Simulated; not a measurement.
All numbers below come from DFT PBE, scalar-relativistic, plane waves, PAW. Settings: cutoff 420 eV, Γ-centred meshes spaced at most about 0.3 Å⁻¹, and about 0.25 Å⁻¹ or finer for metals (2π included), Gaussian smearing. Spin is collinear in cells that carry moments; the others ran without spin or lost their moments.

All energies are static (0 K, no zero-point motion).

Question: Which of these relaxed structures of ScSbSe3 is the lowest in energy?
A.
(no moments)
```
Sc Sb Se
1.0
     5.63650    0.00000    0.00000
    -2.81825    4.88135    0.00000
     0.00000    0.00000    5.72110
Sc Sb Se
1 1 3
Cartesian
  0.0000 0.0000 2.8606
  0.0000 0.0000 0.0000
  2.8183 0.0000 2.8606
  -1.4091 2.4407 2.8606
  1.4091 2.4407 2.8606
```

B.
(parallel moments up to 0.4 μB)
```
Sc Sb Se
1.0
     5.25664    0.00000    0.00000
     0.00000    5.25664    0.00000
     0.00000    0.00000    5.25664
Sc Sb Se
1 1 3
Direct
  0.00000 0.00000 0.00000
  0.50000 0.50000 0.50000
  0.50000 0.50000 0.00000
  0.00000 0.50000 0.50000
  0.50000 0.00000 0.50000
```

C.
(no moments)
```
Sc Sb Se
1.0
     5.21567    0.00000    0.00000
    -2.60784    4.51690    0.00000
     0.00000    0.00000    5.34058
Sc Sb Se
1 1 3
Direct
  0.00000 0.00000 0.50000
  0.33333 0.66667 0.50000
  0.66667 0.33333 0.27050
  0.66667 0.33333 0.72950
  0.00000 0.00000 0.00000
```

Answer: C. The next of these, A, lies 92 meV/atom higher. Forms: C P-6m2; A P6/mmm; B cubic perovskite type, Pm-3m. C holds Se–Se pairs (shortest 2.45 Å) (bonds between like non-metal atoms; other contacts aren't counted). All come from invented guesses. The lowest form computed isn't among them: it has space group P4mm (No. 99), 27.7 Å³/atom and lies 0.37 eV/atom below the best shown.

Spin–orbit coupling, which can matter for Sb, is left out. Another magnetic order may lie lower. Cells relaxed within their symmetry can be saddle points. Some types were kept out of the candidates beforehand, so the set may lack a known form.
